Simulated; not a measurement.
Input

```yaml
crystal:
  lattice:
    - [5.7723209558, 0.0, 0.0]
    - [-2.8861604779, 4.9989765865, 0.0]
    - [0.0, 0.0, 3.4197867374]
  atoms:
    - { symbol: Yb, position: [1.0, 1.0, 0.0] }
    - { symbol: Yb, position: [0.3333333333, 0.6666666667, 0.5] }
    - { symbol: Yb, position: [0.6666666667, 0.3333333333, 0.5] }
hamiltonian:
  xc: lda
  pseudopotentials:
    kind: paw
    paw:
      Yb: "pseudopotentials/Yb.paw"
basis:
  ecutwfc: 420
  fft_grid_basis: typed
kpoints:
  mp_grid: { grid: [8, 8, 11], shift: [0, 0, 0] }
magnetization:
  spin_polarized: false
scf:
  occupations: { method: fermi_dirac, width: 0.1 }
  lower_state_search: "off"
output:
  stress: true
  write_density: true
  write_potential: true
  elf: true
  volumetric_format: npy
```

and its output:

```
Warning: the record states the generating functional pbe (its physics header spells it `PBE`), which answers neither for hamiltonian.xc's functional nor for the lda family's — results may be inconsistent (PPs are generated against a specific XC)
Engine: dft, aarch64-unknown-linux-gnu
Pseudopotentials: kind: paw
Pseudopotential: Yb, paw, valence charge 24, recommended cutoff 420 eV (normal) 
Functional definition: SPW92
  exchange = slater_x
  correlation = pw_c
Crystal: 3 atoms, lattice volume = 98.680 Å³
Basis set: ecut = 420 eV, 1943 PW (Γ)
Bands: 44, of which v1, the nominal top of the filled ones, is band 36 counted from 1 (35 counted from 0)
Symmetry: 24 space group operations
Space group: P6/mmm (ITA 191), of the structure as read, at distance tolerance 4.6e-5 Å
k-points: 60 of 704
Non-local potential: Yb, projectors of the file, l = 0: 3, l = 1: 2, l = 2: 2, l = 3: 3
PAW form: soft (Blöchl's): semilocal exchange-correlation on the pseudo side does not see the compensation charge
PAW frozen core: Yb, regenerated for the run's functional, and the local potential with it (the file was generated under x = pbe(κ = 0.804, μ = 0.2195149727645171), c = pbe(β = 0.06672455060314922))
PAW one-centre angular grid: Yb, 590 points (default); XC on 64 Gauss nodes
Initial density: superposition of atomic densities (neutral atoms: chi_scale 0, normalization atom), corrected by the library's trained network
Initial wavefunctions: pseudopotential atomic-orbital guess
Functional: x = slater, c = lda
SCF iter   1: F=—  HF=-40681.946986 eV  |F-HF|=—  |Δ(HF+E_count)|=         —  Δρ=1.72e-2  dr2=2.31e-1  ethr=1.77e-3  ⟨swp⟩=6.2  Hψ=9673  notcnv=0
SCF iter   2: F=—  HF=-40681.917453 eV  |F-HF|=—  |Δ(HF+E_count)|=   2.95e-2  Δρ=4.92e-3  dr2=2.17e-2  ethr=3.21e-4  ⟨swp⟩=2.0  Hψ=5039  notcnv=0
SCF iter   3: F=—  HF=-40681.916045 eV  |F-HF|=—  |Δ(HF+E_count)|=   1.41e-3  Δρ=2.04e-3  dr2=5.09e-3  ethr=3.01e-5  ⟨swp⟩=1.3  Hψ=2950  notcnv=0
SCF iter   4: F=—  HF=-40681.915144 eV  |F-HF|=—  |Δ(HF+E_count)|=   9.00e-4  Δρ=4.07e-4  dr2=2.31e-4  ethr=7.07e-6  ⟨swp⟩=2.4  Hψ=4526  notcnv=0
SCF iter   5: F=—  HF=-40681.915205 eV  |F-HF|=—  |Δ(HF+E_count)|=   6.09e-5  Δρ=1.31e-4  dr2=1.36e-5  ethr=3.20e-7  ⟨swp⟩=2.0  Hψ=4635  notcnv=0
SCF iter   6: F=—  HF=-40681.915191 eV  |F-HF|=—  |Δ(HF+E_count)|=   1.40e-5  Δρ=8.45e-5  dr2=3.85e-6  ethr=1.88e-8  ⟨swp⟩=2.3  Hψ=4966  notcnv=0
SCF iter   7: F=—  HF=-40681.915189 eV  |F-HF|=—  |Δ(HF+E_count)|=   2.02e-6  Δρ=3.10e-5  dr2=1.41e-6  ethr=5.35e-9  ⟨swp⟩=2.2  Hψ=4682  notcnv=0
SCF iter   8: F=—  HF=-40681.915189 eV  |F-HF|=—  |Δ(HF+E_count)|=   6.07e-8  Δρ=9.48e-6  dr2=8.43e-8  ethr=1.39e-10  ⟨swp⟩=10.9  Hψ=25751  notcnv=0
SCF iter   9: F=-40681.915189 eV  HF=-40681.915189 eV  |F-HF|=8.08e-9  |Δ(HF+E_count)|=   5.73e-9  Δρ=3.45e-6  dr2=1.24e-8  ethr=1.17e-10  ⟨swp⟩=9.2  Hψ=20678  notcnv=0
SCF 1 converged in 9 iterations: F = -40681.915189 eV  dr2 = 1.24e-8
SCF converged after 9 iterations
Free energy (F): -40681.915189 eV
Harris-Foulkes:  -40681.915189 eV  (|F-HF|=8.08e-9)
Internal energy: -40681.677513 eV  (E = F + TS)
E sigma→0 (E₀):  -40681.796351 eV
Entropy (-TS):   -0.237676 eV (-79.225 meV/atom)
Fermi energy:    11.453476 eV
--- Per-component energies (eV) ---
  E_band       = 49.338833
  E_kinetic    = 1068.616634
  E_local      = -18356.662374  (includes V_loc(G=0)·N_el)
  E_nonlocal   = 1672.117681
  E_hartree    = 7968.146051
  E_xc         = -485.960746
  E_vxc        = -609.222946  (∫ρ·V_xc dr)
  E_paw        = -21356.552279  (= ΣΔE_a)
  E_vpaw       = 338.192320  (= ΣTr[D̂ρ^β])
  E_aug_tail   = 0.000007  (compensation charges beyond the density's cutoff)
  E_ewald      = -11197.933783
  E_core_change = 6.551296  (= ΣΔE_core)
  E_smearing   = -0.237676  (= −TS)
  E_closure    = 0.000000  (closes the sum)
  Σ components = -40681.915189   (vs F -40681.915189, Δ=0.00e0)
--- Stress (GPa, compression-positive) ---
       -2.346460      -0.000000       0.000000
        0.000000      -2.346460      -0.000000
        0.000000      -0.000000      -2.205523
  P = ⅓ Tr σ = -2.2995 GPa (-22.995 kbar)
--- Band table (eV; the first three rows and the last of 60) ---
  k-point 0: bands = ["-40.1931", "-40.1553", "-40.1545", "-12.7247", "-12.7247", "-12.5627", "-12.5627", "-12.3974", "-12.3123", "-12.3123", "-12.3056", "-12.2750", "6.1202", "10.6210", "10.7974", "10.8068", "10.8068", "10.8284", "10.8284", "10.8355", "10.8960", "10.9140", "10.9140", "10.9307", "10.9307", "10.9405", "10.9405", "10.9455", "10.9455", "10.9651", "10.9652", "10.9791", "10.9898", "11.0026", "11.0030", "11.7696", "11.7696", "11.8203", "11.8203", "11.8628", "13.7410", "14.8164", "14.8164", "15.8546"]
  k-point 1: bands = ["-40.1915", "-40.1540", "-40.1534", "-12.7209", "-12.7209", "-12.5550", "-12.5550", "-12.4277", "-12.3403", "-12.3137", "-12.3137", "-12.3052", "6.2761", "10.6908", "10.7998", "10.8100", "10.8100", "10.8282", "10.8282", "10.8498", "10.8775", "10.9172", "10.9172", "10.9254", "10.9254", "10.9380", "10.9380", "10.9424", "10.9424", "10.9641", "10.9643", "10.9652", "10.9809", "10.9921", "11.1390", "11.7474", "11.7474", "11.7788", "11.7788", "12.1260", "13.8992", "14.7514", "14.7514", "15.6359"]
  k-point 2: bands = ["-40.1874", "-40.1506", "-40.1504", "-12.7106", "-12.7106", "-12.5335", "-12.5335", "-12.5076", "-12.4326", "-12.3855", "-12.3183", "-12.3183", "6.7252", "10.7667", "10.8061", "10.8198", "10.8198", "10.8251", "10.8251", "10.8558", "10.8776", "10.9121", "10.9121", "10.9179", "10.9179", "10.9310", "10.9325", "10.9325", "10.9425", "10.9425", "10.9507", "10.9617", "10.9654", "10.9876", "11.5416", "11.6546", "11.6546", "11.6815", "11.6815", "12.8873", "14.3212", "14.6071", "14.6071", "15.0970"]
  k-point 59: bands = ["-40.1591", "-40.1544", "-40.1410", "-12.8323", "-12.7177", "-12.6932", "-12.6310", "-12.5439", "-12.4930", "-12.4212", "-12.4096", "-12.3187", "9.9710", "10.2982", "10.6770", "10.8011", "10.8133", "10.8195", "10.8221", "10.8287", "10.8399", "10.8697", "10.8863", "10.8999", "10.9042", "10.9055", "10.9072", "10.9084", "10.9109", "10.9504", "10.9604", "10.9823", "10.9870", "10.9916", "11.0328", "11.1859", "11.6425", "11.7069", "11.8667", "13.1378", "13.6965", "14.0441", "14.2660", "14.2849"]
```

The run behind this (3 atoms in its input) took 13 s of wall time on 2 threads of Arm Neoverse V1. The host was shared with other jobs. The program was a development build.
